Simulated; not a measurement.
The elements of this relaxed trial crystal are hidden behind letters.

```
lattice vectors (Å)
   4.3146    0.0000    0.0000
   0.0000    4.3146    0.0000
   0.0000    0.0000   12.1934
fractional positions
X 0.5000 0.0000 0.8707
X 0.0000 0.5000 0.1293
X 0.5000 0.0000 0.3874
X 0.0000 0.5000 0.6126
Z 0.0000 0.0000 0.0000
Z 0.5000 0.5000 0.2582
Z 0.5000 0.5000 0.7418
Q 0.0000 0.0000 0.5000
```

These are results of DFT PBE, scalar-relativistic, plane waves, PAW, not measurements. The final run on the 8-atom cell used 420 eV, a Γ-centred 10×10×4 mesh, 0.10 eV smearing and no spin polarisation.

| Quantity | Value |
| --- | --- |
| Space group | P-4m2 (No. 115) |
| Conventional cell | a = 4.315 Å, c = 12.193 Å |
| Volume per atom | 28.37 Å³ |
| Density | 5.26 g/cm³ |
| Formation energy | −0.19 eV/atom |
| Gap on the 10×10×4 mesh of the 8-atom cell | 0 eV (the bands meet within 0.015 eV) |

Energies are uncorrected and count from the elements' standard states at the same level.

Question: X is a p-block element of period 4, Z is a p-block element of period 5 and Q is a p-block element of period 4. Which elements are they?

Answer: X = Ga, Z = Sb, Q = As, so the formula is Ga4Sb3As. Density times volume gives a mean mass of 5.26 × 28.37/1.6605 = 89.9 u per atom, and this set has 89.9 u. Among the elements that the hints allow, noble gases aside, only these give it. Around Ga on its first site lie 4 Sb at 2.67 Å; Sb on a site of symmetry -4m2 is surrounded by 4 Ga at 2.67 Å; around As lie 4 Ga at 2.56 Å; 2 more sites not described.

These runs have no spin–orbit coupling, which can matter for Sb. The zero gap may come from the functional, which often closes small gaps. Symmetry constrained the relaxation, so the result can be a saddle point.

Wall times with 8 atoms in the input, where recorded: PBE single point, 31 s; PBE cell relaxation (2 runs), 3.2 to 19 min each. They ran on one thread of Intel Xeon at 2.5 GHz (Skylake/Cascade Lake). Launch command: `dft run input.yaml --threads 1 --pin off --max-ram 2560MiB --backend cpu --events-out ev --progress --plain --runs-dir out`. The times give a sense of scale, and aren't a controlled comparison. The hosts were shared, so the times are rough. The program was a development build.
